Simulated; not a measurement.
# Trial structures of KSr₃Mg: starts and ends

Theory: DFT PBE, scalar-relativistic, plane waves, PAW. Settings: cutoff 420 eV, Γ-centred meshes spaced at most about 0.3 Å⁻¹, and about 0.25 Å⁻¹ or finer for metals (2π included), Gaussian smearing. No spin polarisation in the final relaxations.

Each guess was relaxed in cell and atoms at zero pressure, within the symmetry of its start. All energies are static (0 K, no zero-point motion). Coordination counts all near atoms (those within 1.25 times the shortest distance at each site; a plus sign parts nearer from farther groups).

```json
{"guess": "1", "made from": "random cell", "start group": "P6/mmm", "V start (Å³/atom)": "30.9", "end group": "P6/mmm", "V end (Å³/atom)": "72.8", "coordination at the end": "K 2, Sr 6, Mg 2+6", "gap on mesh (eV)": "0", "E over the lowest end (meV/atom)": "227"}
{"guess": "2", "made from": "KFeF3 type", "start group": "Pm-3m", "V start (Å³/atom)": "24.5", "end group": "Pm-3m (antiperovskite)", "V end (Å³/atom)": "59.2", "coordination at the end": "K 12+8, Sr 2, Mg 6", "gap on mesh (eV)": "0", "E over the lowest end (meV/atom)": "0"}
{"guess": "3", "made from": "random cell", "start group": "P6/mmm", "V start (Å³/atom)": "32.7", "end group": "P6/mmm", "V end (Å³/atom)": "81.0", "coordination at the end": "K 2, Sr 6, Mg 2", "gap on mesh (eV)": "0", "E over the lowest end (meV/atom)": "494"}
{"guess": "4", "made from": "Sc3SnB type", "start group": "Pm-3m", "V start (Å³/atom)": "30.3", "end group": "?", "V end (Å³/atom)": "?", "coordination at the end": "?", "gap on mesh (eV)": "?", "E over the lowest end (meV/atom)": "?"}
```

Guess 4 as it starts:

Space group Pm-3m (No. 221). a = 5.328 Å, b = 5.328 Å, c = 5.328 Å, α = 90.00°, β = 90.00°, γ = 90.00°
| atom | site | symmetry | x | y | z |
| --- | --- | --- | --- | --- | --- |
| K | 1b | m-3m | 0.5000 | 0.5000 | 0.5000 |
| Sr | 3c | 4/mm.m | 0.0000 | 0.5000 | 0.5000 |
| Mg | 1a | m-3m | 0.0000 | 0.0000 | 0.0000 |

Task: Predict the end of this guess and its energy over the lowest end.

Result: It ends in the antiperovskite type, space group Pm-3m (No. 221), with a = 6.923 Å, 66.4 Å³/atom and no gap. It lies 0.61 eV/atom over the lowest end, above guess 3 and so the highest of the set. Counting all near atoms, this end has K 6, Sr 2, Mg 12+8 and the lowest (guess 2) has K 12+8, Sr 2, Mg 6.

```cif
data_structure
_symmetry_space_group_name_H-M 'Pm-3m'
_symmetry_Int_Tables_number 221
_cell_length_a 6.9228
_cell_length_b 6.9228
_cell_length_c 6.9228
_cell_angle_alpha 90.000
_cell_angle_beta 90.000
_cell_angle_gamma 90.000
_cell_volume 331.78
loop_
_atom_site_label
_atom_site_type_symbol
_atom_site_symmetry_multiplicity
_atom_site_Wyckoff_symbol
_atom_site_fract_x
_atom_site_fract_y
_atom_site_fract_z
_atom_site_occupancy
K1 K 1 b 0.50000 0.50000 0.50000 1
Sr1 Sr 3 c 0.00000 0.50000 0.50000 1
Mg1 Mg 1 a 0.00000 0.00000 0.00000 1
```

The zero of energy is the elements' standard structures at the same level; no fitted shifts are applied.

Task: Is the lowest end bound against the elements?

Result: No: its formation energy is +0.18 eV/atom. A positive value: parting into the elements would lower its energy.

A magnetic state wasn't ruled out in cells without spin, among them Pm-3m at 59.2 Å³/atom, Pm-3m at 66.4 Å³/atom. Cells relaxed within their symmetry can be saddle points. A lower structure may well exist outside this small set. Some candidate types were left out of the draw beforehand, so a known form may be missing.

Cost: 4 of the runs behind this (PBE cell relaxation; inputs of 5 atoms) took 22 to 79 s of wall time each, on one thread of Arm Neoverse V1. Launch command: `dft run input.yaml --threads 1 --pin off --max-ram 2560MiB --backend cpu --events-out ev --progress --plain --runs-dir out`. The hosts were shared with other jobs. The program was a development build.
